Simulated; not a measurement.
# Rolling up BP: bending stiffness from tube energies

These are results of an electronic-structure code, DFT PBE, scalar-relativistic, plane waves, PAW, not measurements.

Cutoff 420 eV, Γ-centred meshes of like density (1×1×14 for the 16-atom cell), Gaussian smearing of 0.05 eV, energies at zero smearing and 0 K, each start's symmetry kept, no spin polarisation.

Tubes are rolled from the relaxed BP monolayer (P-6m2, bond 1.86 Å, gap on the mesh 0.90 eV), with B inside where it is buckled; atoms and period are relaxed, and energies count from the flat sheet.

The flat sheet has 4.47 Å² an atom. The widest tube, (4,4), ends at a mean diameter of 7.19 Å and 106.9 meV/atom over the sheet.

Take the bending stiffness from it and predict the energy of (4,0) (diameter 4.24 Å).

A thin elastic sheet bent to radius ρ stores D/2ρ² per area, so E = 2DS/d² per atom. The widest tube gives D = E d²/2S = 0.1069 × 7.19² / (2 × 4.47) = 0.62 eV. Then
```
 tube d (Å)  2DS/d² (meV/atom) computed (meV/atom) gap on mesh (eV)
(4,4)   7.19              106.9                106.9              1.04
(4,0)   4.24              307.5                275.0              0.05
```

The computed energies fall as d^-1.8. With the diameters of the rolled, unrelaxed sheet (7.09, 4.09 Å) the law would give 321.3 meV/atom, so the choice of diameter matters in narrow tubes. The largest miss lies below the law: buckling, a spontaneous curvature of the sheet or rebonding can relieve part of the strain, and chirality can matter too. The flat sheet's gap on its mesh is 0.90 eV.

An odd mesh misses points on the zone edge, so a gap read on it can be too wide.

Gaps under about 0.2 eV rest on few k points and may close between them.

Time and hardware: 3 timed runs behind this (PBE cell relaxation; inputs of 2 to 16 atoms) took 3.8 s to 3.8 min of wall time each, on 4 threads of Arm Neoverse V2. Launch command: `dft run input.yaml --threads 4 --pin off --max-ram 11264MiB --backend cpu --events-out ev --progress --plain --runs-dir out`. The hosts were shared, so the times are rough. The program was a development build.
